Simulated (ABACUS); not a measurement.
# CuO under changes of volume

One of the cells (8.316 Å³/atom); the others are scaled copies at fixed shape and fractional positions:

```
Cu O
1.0
     2.55255    0.00000    0.00000
     0.00000    2.55255    0.00000
     0.00000    0.00000    2.55255
Cu O
1 1
Direct
  0.00000 0.00000 0.00000
  0.50000 0.50000 0.50000
```

Measurements of this composition are mostly on another form, of space group No. 15.

- Program: ABACUS 3.10.1
- Functional: PBE
- Potentials or basis: PseudoDojo NC SR 0.4.1 PBE standard
- Cutoff: 1252 eV
- Density cutoff: 5007 eV
- Basis: plane waves
- k mesh: 10 × 10 × 10
- Occupations: fermi-dirac, width 0.05 eV
- Spin: no spin polarisation

```csv
volume (Å³/atom),energy over the lowest point (meV/atom),pressure (GPa)
7.817,?,?
7.983,95.47,32.4
8.149,65.27,26.2
8.316,41.21,20.6
8.482,22.66,15.6
8.648,9.08,11.0
8.815,0.00,6.9
```

**Question.** What does the run at 7.817 Å³/atom give?

**Answer.** Energy over the lowest point 132.49 meV/atom; pressure 39.3 GPa.

Worked out: A Birch-Murnaghan fit of order 3 (a polynomial in V^(-2/3)) to the other rows has no minimum within the range. It gives 132.38 meV/atom at 7.817 Å³/atom, against the run's 132.49, and -dE/dV = 39.1 GPa, against 39.3.

Energies are extrapolated to zero smearing.

Caveats: an odd number of electrons without spin polarisation forces a metal; a magnetic or distorted state may lie lower; the run has no spin polarisation.

Run times: 7 timed runs behind this (PBE equation of state; inputs of 2 atoms) took 6 to 7.2 s of wall time each (median 7.1 s), on 4 MPI ranks of AMD EPYC 7R43 (Zen 3). Launch command: `OMP_NUM_THREADS=1 mpirun -np 4 abacus > log`. The hosts were shared, so the times are rough.
